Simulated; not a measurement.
Method: DFT PBE, scalar-relativistic, plane waves, PAW. Settings: cutoff 420 eV, Γ-centred meshes spaced at most about 0.3 Å⁻¹, and about 0.25 Å⁻¹ or finer for metals (2π included), Gaussian smearing. Collinear spin in cells that started with moments and kept them past the coarse steps, no spin elsewhere.

These are static total energies at zero pressure. All come from trial cells, and lower structures may exist.

**Question.** Order these relaxed structures of TiWSe3 by energy, lowest first, with the energy over the lowest of them.
A.

```cif
data_structure
_symmetry_space_group_name_H-M 'Pm-3m'
_symmetry_Int_Tables_number 221
_cell_length_a 4.7923
_cell_length_b 4.7923
_cell_length_c 4.7923
_cell_angle_alpha 90.000
_cell_angle_beta 90.000
_cell_angle_gamma 90.000
_cell_volume 110.06
loop_
_atom_site_label
_atom_site_type_symbol
_atom_site_symmetry_multiplicity
_atom_site_Wyckoff_symbol
_atom_site_fract_x
_atom_site_fract_y
_atom_site_fract_z
_atom_site_occupancy
Ti1 Ti 1 a 0.00000 0.00000 0.00000 1
W1 W 1 b 0.50000 0.50000 0.50000 1
Se1 Se 3 d 0.50000 0.00000 0.00000 1
```

B.

```cif
data_structure
_symmetry_space_group_name_H-M 'P4mm'
_symmetry_Int_Tables_number 99
_cell_length_a 3.6798
_cell_length_b 3.6798
_cell_length_c 8.6926
_cell_angle_alpha 90.000
_cell_angle_beta 90.000
_cell_angle_gamma 90.000
_cell_volume 117.71
loop_
_atom_site_label
_atom_site_type_symbol
_atom_site_symmetry_multiplicity
_atom_site_Wyckoff_symbol
_atom_site_fract_x
_atom_site_fract_y
_atom_site_fract_z
_atom_site_occupancy
Ti1 Ti 1 a 0.00000 0.00000 0.92005 1
W1 W 1 b 0.50000 0.50000 0.74930 1
Se1 Se 2 c 0.00000 0.50000 0.53109 1
Se2 Se 1 b 0.50000 0.50000 0.04107 1
```

C.

```cif
data_structure
_symmetry_space_group_name_H-M 'Pm-3m'
_symmetry_Int_Tables_number 221
_cell_length_a 4.9332
_cell_length_b 4.9332
_cell_length_c 4.9332
_cell_angle_alpha 90.000
_cell_angle_beta 90.000
_cell_angle_gamma 90.000
_cell_volume 120.06
loop_
_atom_site_label
_atom_site_type_symbol
_atom_site_symmetry_multiplicity
_atom_site_Wyckoff_symbol
_atom_site_fract_x
_atom_site_fract_y
_atom_site_fract_z
_atom_site_occupancy
Ti1 Ti 1 a 0.00000 0.00000 0.00000 1
W1 W 1 b 0.50000 0.50000 0.50000 1
Se1 Se 3 c 0.50000 0.50000 0.00000 1
```

D.

```cif
data_structure
_symmetry_space_group_name_H-M 'Pm-3m'
_symmetry_Int_Tables_number 221
_cell_length_a 4.8877
_cell_length_b 4.8877
_cell_length_c 4.8877
_cell_angle_alpha 90.000
_cell_angle_beta 90.000
_cell_angle_gamma 90.000
_cell_volume 116.77
loop_
_atom_site_label
_atom_site_type_symbol
_atom_site_symmetry_multiplicity
_atom_site_Wyckoff_symbol
_atom_site_fract_x
_atom_site_fract_y
_atom_site_fract_z
_atom_site_occupancy
Ti1 Ti 1 b 0.50000 0.50000 0.50000 1
W1 W 1 a 0.00000 0.00000 0.00000 1
Se1 Se 3 c 0.50000 0.50000 0.00000 1
```

**Answer.** B (0 meV/atom), C (426 meV/atom), D (636 meV/atom), A (831 meV/atom). Forms: B P4mm, no spin; C cubic perovskite type, Pm-3m, moments up to 2.1 μB; D cubic perovskite type, Pm-3m, moments up to 3.6 μB; A cubic perovskite type, Pm-3m, no spin. Counting Se atoms around Ti and W (those within 1.25 times the shortest such distance or 1.15 times the sum of covalent radii, 1.27 where that leaves under three; the shortest distance is added where it exceeds 1.18 times the sum of covalent radii): B has Ti 4, W 5; C has Ti 12 from 3.5 Å, W 6; D has Ti 6, W 12 from 3.5 Å; A has Ti 6, W 12 from 3.4 Å. B holds Se–Se nets (shortest 2.60 Å) (bonds between like non-metal atoms; other contacts aren't counted).

Weakly bound directions are ill-defined at this level, which has no dispersion term (P4mm), and this can change margins and order among such cells. Spin–orbit coupling, which can matter for W, is left out. The magnetic state reached may not be the lowest. Cells relaxed within their symmetry can be saddle points. Some structure types and database cells were kept out of the candidates from the start, so a known form may be missing.

Cost: 4 of the runs behind this (PBE cell relaxation; inputs of 5 atoms) took 31 s to 5.7 min of wall time each, on one thread of Arm Neoverse V2. Launch command: `dft run input.yaml --threads 1 --pin off --max-ram 2560MiB --backend cpu --events-out ev --progress --plain --runs-dir out`. The hosts were shared, so the times are rough. The program was a development build.
